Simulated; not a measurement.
LaP in the PbO-type structure

Computed with an electronic-structure code (plane waves, PAW, 420 eV cutoff): PBE, scalar-relativistic, no spin polarisation, 8×8×10 k-mesh, Gaussian smearing of 0.05 eV. The datasets are the program's generated set soft_2.

```
La P
1.0
     5.21619    0.00000    0.00000
     0.00000    5.21619    0.00000
     0.00000    0.00000    3.72529
La P
2 2
Direct
  0.50000 0.00000 0.34975
  0.00000 0.50000 0.65025
  0.00000 0.00000 0.00000
  0.50000 0.50000 0.00000
```

This is a trial structure; measured cells of the compound in the Crystallography Open Database are in space group Fm-3m (rock salt).

The cell has space group P4/nmm (read at 0.01 Å). In it the stress is 0.01, 0.01, 0.02, 0.00, 0.00, 0.00 GPa and the largest force component 0.005 eV/Å. Each change below starts from this cell, without further relaxation. Stress is in GPa, positive in compression, in the order xx, yy, zz, yz, xz, xy; energies are counted from the cell above and are free energies with the smearing's entropy, which match forces and stress in a metal.

Problem. What happens when atom 1 (La) is moved by 0.05 Å along z?

Solution. The energy changes by 3.6 meV per cell, and the force on it along the shift is -0.146 eV/Å (−F/u = 2.91 eV/Å²). Stress: -0.28, -0.28, -0.38, 0.00, 0.00, 0.00.
| atom | Fx (eV/Å) | Fy | Fz |
| --- | --- | --- | --- |
| La1 | 0.000 | 0.000 | -0.146 |
| La2 | 0.000 | 0.000 | 0.011 |
| P3 | 0.000 | 0.000 | 0.067 |
| P4 | 0.000 | 0.000 | 0.067 |

Problem. One atom was moved along a Cartesian axis, and these forces appeared. Which atom, and about how far?
```tsv
atom	Fx (eV/Å)	Fy	Fz
La1	0.205	0.000	0.013
La2	-0.549	0.000	-0.059
P3	0.035	0.000	-0.008
P4	0.309	0.000	0.054
```

Solution. Atom 2 (La) is moved by 0.12 Å along x; the energy changes by 32.2 meV per cell.

Problem. What stress follows from an engineering strain of -2 % in xz, atoms carried along?

Solution. 0.08, 0.01, 0.06, 0.00, 0.47, 0.00 GPa; the energy changes by 3.0 meV per cell.
```tsv
atom	Fx (eV/Å)	Fy	Fz
La1	0.058	0.000	0.009
La2	-0.058	0.000	-0.009
P3	-0.093	0.000	0.000
P4	0.093	0.000	0.000
```
The change of the stress over the strain gives a clamped-atom stiffness of about 23 GPa for this component.
In a harmonic crystal the energy would rise by V(½Cε² − σ₀ε), with σ₀ the stress of the unstrained cell, = 3.0 meV, which matches.

Problem. A single strain component, atoms carried along, gave the stress 0.01, 0.08, 0.06, -0.47, 0.00, 0.00. Which component, and about how large?

Solution. An engineering strain of 2 % in yz; the energy changes by 3.0 meV per cell.

Problem. All atoms and the cell are disturbed at random:
```xyz
4
Lattice="5.2902 -0.0494 -0.0500 -0.0494 5.2441 0.0230 -0.0357 0.0164 3.7281" Properties=species:S:1:pos:R:3 pbc="T T T"
La    2.5368   -0.0739    1.4832
La   -0.1695    2.7326    2.4595
P     0.0349   -0.0512   -0.1720
P     2.8028    2.6036   -0.0697
```
Give the energy change, the stress and the forces.

Solution. 392.6 meV per cell; stress -0.15, 0.20, -0.24, 1.04, -2.01, 1.38 GPa. The gap on the mesh goes from zero (metallic) to 0.03 eV (close to the smearing width).
```tsv
atom	Fx (eV/Å)	Fy	Fz
La1	0.138	0.299	-0.645
La2	0.970	-0.857	-0.733
P3	0.229	0.708	0.659
P4	-1.337	-0.151	0.720
```

Problem. All atoms and the cell are disturbed at random:
```
CELL_PARAMETERS angstrom
5.18924 0.02225 0.02832
0.02225 5.25378 -0.01957
0.02023 -0.01398 3.65463
ATOMIC_POSITIONS crystal
La 0.50318 0.00315 0.37029
La 0.98137 0.49403 0.65802
P 0.00580 0.00024 0.97270
P 0.50965 0.50257 0.99899
```
Give the energy change, the stress and the forces.

Solution. 97.8 meV per cell; stress 0.65, 0.96, 1.98, -0.02, -1.21, -0.53 GPa.
```
atom  Fx (eV/Å)      Fy      Fz
 La1     -0.160  -0.076  -0.251
 La2      0.765   0.174  -0.440
  P3      0.031  -0.048   0.286
  P4     -0.635  -0.051   0.405
```

For elements this heavy, spin–orbit coupling would shift levels and gaps; it isn't included here.

Timing: 7 timed runs behind this (PBE single point; inputs of 4 atoms) needed 12 to 32 s of wall time each (median 20 s), on 2 threads of Arm Neoverse V2. Launch command: `dft run input.yaml --threads 2 --pin off --max-ram 2662MiB --backend cpu --events-out ev --progress --plain --runs-dir out`. The hosts were shared, and the program was a development build.
